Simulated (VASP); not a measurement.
A run of VASP 6.6.1 is set up as follows.

INCAR

```
SYSTEM = SnGe
PREC = Accurate
ENCUT = 520
EDIFF = 1E-7
ISMEAR = 0
SIGMA = 0.05
LREAL = .FALSE.
LASPH = .TRUE.
NELM = 100
ALGO = Normal
ISIF = 2
LWAVE = .FALSE.
LCHARG = .FALSE.
GGA = PE
NBANDS = 21
```

The input KPOINTS:

```
regular mesh
0
G
  6 6 6
  0 0 0
```

POSCAR

```
SnGe
1.0
    3.6979284742      0.0000000000      0.0000000000
    0.0000000000      3.6979284742      0.0000000000
    0.0000000000      0.0000000000      3.6979284742
Sn Ge
1 1
Direct
    0.0000000000      0.0000000000      0.0000000000
    0.5000000000      0.5000000000      0.5000000000
```

Potentials or basis: VASP PAW PBE potentials, release 64 (Sn_d, Ge_d).

Command:

```sh
$ cat potpaw_PBE.64/Sn_d/POTCAR potpaw_PBE.64/Ge_d/POTCAR > POTCAR
$ mpirun -np 1 vasp_std > vasp.out
```

(1) Estimate the pressure.

(2) Predict the band gap on the k mesh.

Results:

(1) -3.8 GPa.

(2) none (metal or under the smearing width).

Timing: the PBE single point behind this (2 atoms in its input) took 7.8 s (wall time) on one MPI rank of Intel Xeon 6975P-C (Granite Rapids). The host was shared with other jobs.
